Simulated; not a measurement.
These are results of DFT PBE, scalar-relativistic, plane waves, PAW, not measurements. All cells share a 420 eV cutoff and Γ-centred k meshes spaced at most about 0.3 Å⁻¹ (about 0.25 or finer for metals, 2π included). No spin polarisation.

Temperature and zero-point effects are left out.

Task: Order these relaxed structures of Mo2W3 by energy, lowest first, with the energy over the lowest of them.
A. Space group R-3m (No. 166), trigonal, a = 4.490 Å, c = 13.747 Å. Around Mo lie 5 W at 2.75 Å, 3 Mo at 2.75 Å and 6 W at 3.17–3.18 Å; W on a site of symmetry 3m is surrounded by 4 W at 2.75 Å, 4 Mo at 2.75 Å, 3 Mo at 3.17 Å and 3 W at 3.17 Å; W on a site of symmetry -3m is surrounded by 2 Mo at 2.75 Å, 6 W at 2.75 Å and 6 Mo at 3.18 Å.
B. Space group I4/mmm (No. 139), tetragonal, a = 2.668 Å, c = 22.982 Å. Mo has 4 Mo at 2.67 Å, 4 W at 2.97 Å and 4 Mo at 2.98 Å; around W on a site of symmetry 4mm lie 4 W at 2.67 Å, 4 Mo at 2.97 Å and 4 W at 2.97 Å; around W on a site of symmetry 4/mmm lie 4 W at 2.67 Å and 8 W at 2.97 Å.

Result: A (0 meV/atom), B (367 meV/atom). Counting all near atoms (those within 1.25 times the shortest distance at each site; a plus sign parts nearer from farther groups): A has Mo 8+6, W 8+6; B has Mo 4+8, W 4+8. Both come from invented guesses. The lowest form computed isn't among them: it has Mo and W ordered on bcc sites, space group P4/m (No. 83), 16.0 Å³/atom and lies 4 meV/atom below the best shown.

Spin–orbit coupling, which can matter for W, is left out. Cells relaxed within their symmetry can be saddle points. Some candidate types were left out of the draw beforehand, so a known form may be missing.
